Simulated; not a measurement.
Relaxed sheet of PtSe2 (a trial structure of the 1H type):

```yaml
crystal:
  lattice:
    - [3.58320, 0.00000, 0.00000]
    - [-1.79160, 3.10314, 0.00000]
    - [0.00000, 0.00000, 32.00000]
  periodic: [true, true, false]
  atoms:
    - { symbol: Pt, position: [0.00000, 0.00000, 0.50000] }
    - { symbol: Se, position: [0.33333, 0.66667, 0.54665] }
    - { symbol: Se, position: [0.33333, 0.66667, 0.45335] }
```

Level of theory: DFT PBE+D3(BJ), scalar-relativistic, plane waves, PAW. Cutoff 420 eV; k points 12×12×1 on the computed 3-atom cell (Γ-centred); Gaussian smearing, width 0.10 eV; no spin polarisation. The sheet is isolated along c (Coulomb cut-off).

Atoms relax at each strain; stress is positive in compression. Unstrained: gap none (metal or semimetal), thickness 2.986 Å.

(1) Which strain in the plane gives ΔE (meV/cell) = 40.2, σxx (N/m) = -2.08, σyy (N/m) = -0.70?

Spin-orbit coupling is left out, which matters for the bands of heavy elements.

## Answers

(1) Strain along x (y held) of +5 %. Stress that grows in proportion gives ΔE = ½σεA, with A = 11.12 Å² unstrained, so ε is about +5.6 %; negative stress means stretching. The gap is then none (metal or semimetal).

Cost: 4 runs of about 16 core-minutes in all, on Intel Xeon Platinum 8259CL (Skylake/Cascade Lake) (shared hosts).